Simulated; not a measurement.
The calculation used DFT PBE, scalar-relativistic, plane waves, PAW. Settings: cutoff 420 eV, Γ-centred meshes spaced at most about 0.3 Å⁻¹, and about 0.25 Å⁻¹ or finer for metals (2π included), Gaussian smearing. No spin polarisation.

All energies are static (0 K, no zero-point motion).

Compare these two cells of Ti3C, each relaxed at this level.

1.

```
Ti C
1.0
     1.50919    0.87133    7.27220
    -1.50919    0.87133    7.27220
     0.00000   -1.74266    7.27220
Ti C
3 1
Cartesian
  0.0000 0.0000 6.0721
  0.0000 0.0000 10.9083
  0.0000 0.0000 15.7445
  0.0000 0.0000 0.0000
```

2.

```
Ti C
1.0
     3.04394    0.00000    0.00000
    -1.52197    2.63613    0.00000
     0.00000    0.00000    7.17916
Ti C
3 1
Direct
  0.33333 0.66667 0.16266
  0.66667 0.33333 0.83734
  0.00000 0.00000 0.50000
  0.00000 0.00000 0.00000
```

Question: Which would you expect to be lower, and how large is the difference?

Answer: Cell 2 is lower, by 24 meV/atom. Cell 1 has space group R-3m (No. 166), 14.3 Å³/atom and no gap on its mesh; cell 2 has space group P-3m1 (No. 164), 14.4 Å³/atom and no gap. Counting Ti atoms around C (those within 1.25 times the shortest such distance or 1.15 times the sum of covalent radii), cell 1 and cell 2 both have C 6. Both come from invented guesses.

For metals, differences of a few meV/atom aren't resolved. Cells relaxed within their symmetry can be saddle points.

The preference for cell 2 comes from how the metal layers stack, not from carbon's immediate surroundings. In both cells carbon fills every third sheet of octahedral holes between close-packed Ti layers. Cell 2 stacks those layers in the cubic sequence, making it a carbon-poor relative of rocksalt TiC, whereas in cell 1 the two Ti layers bordering each carbon sheet are hexagonally stacked and only the remaining one is cubic.

Elemental Ti is itself hexagonal close-packed at low temperature, so the ordering suggests that carbon overturns the metal's own preference, as it does in TiC. The likely reason is that Ti d–C p bonding changes the filling and directionality of the d states left for Ti–Ti bonding, which then favour cubic stacking next to the carbide sheet. Denser packing is not the explanation, since the lower cell has the slightly larger volume.

The comparison doesn't show that Ti3C would resist separating into carbon-containing hexagonal Ti and substoichiometric rocksalt TiC, the phases expected for such a carbon-poor composition.
